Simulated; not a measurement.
Put Zr3TiB4 in Cmmm (No. 65): Zr on 4e and 2c; Ti on 2d; B on 4g and 4j. The cell of Zr3TiB4 is invented: species swapped into a database cell of Na3BiO4, with Zr on the Na sites, Ti on the Bi sites and B on the O sites.

The calculation used DFT PBE, scalar-relativistic, plane waves, PAW. Cutoff 420 eV, Γ-centred mesh, Gaussian smearing, no spin polarisation.

Energies over the elements count from the elements' standard structures at the same level, with no fitted energy shifts.

Task: Predict the relaxed structure.

Result:

Space group Cmmm (No. 65). a = 6.793 Å, b = 9.629 Å, c = 3.420 Å, α = 90.00°, β = 90.00°, γ = 90.00°
```json
{"atom": "Zr", "site": "4e", "symmetry": "..2/m", "x": "0.2500", "y": "0.7500", "z": "0.0000"}
{"atom": "Zr", "site": "2c", "symmetry": "mmm", "x": "0.5000", "y": "0.0000", "z": "0.5000"}
{"atom": "Ti", "site": "2d", "symmetry": "mmm", "x": "0.0000", "y": "0.0000", "z": "0.5000"}
{"atom": "B", "site": "4g", "symmetry": "2mm", "x": "0.7650", "y": "0.0000", "z": "0.0000"}
{"atom": "B", "site": "4j", "symmetry": "m2m", "x": "0.5000", "y": "0.7420", "z": "0.5000"}
```

Zr on a site of symmetry 2/m is surrounded by 6 B at 2.41 Å, 8 Zr at 3.40–3.42 Å and 4 Ti at 3.41 Å; Zr on a site of symmetry mmm has 6 B at 2.48 Å, 2 Ti at 3.40 Å and 10 Zr at 3.41–3.42 Å; Ti has 6 B at 2.33–2.34 Å, 10 Zr at 3.40–3.41 Å and 2 Ti at 3.42 Å; around B on a site of symmetry 2mm lie 2 Ti at 2.34 Å and 4 Zr at 2.41–2.48 Å; 1 more site not described. Another local minimum with the same sites may exist.

Task: And its energy and gap?

Result: The formation energy is −0.35 eV/atom. The gap on the 6×6×10 mesh of the 8-atom cell is 0 eV (a metal). A negative formation energy is needed for stability but isn't enough: competing phases decide.

The last run used Gaussian smearing of 0.10 eV. A later test with randomly moved atoms came back to the same energy, though modes that don't fit the test's cell weren't probed.

Wall time of the runs with 8 atoms in the input, where recorded: PBE single point, 16 s; PBE cell relaxation (2 runs), 14 to 48 s each. They ran on one thread of Intel Xeon 6975P-C (Granite Rapids). Launch command: `dft run input.yaml --threads 1 --pin off --max-ram 2560MiB --backend cpu --events-out ev --progress --plain --runs-dir out`. Each time covers all that its run computed. The hosts were shared, and the program was a development build.
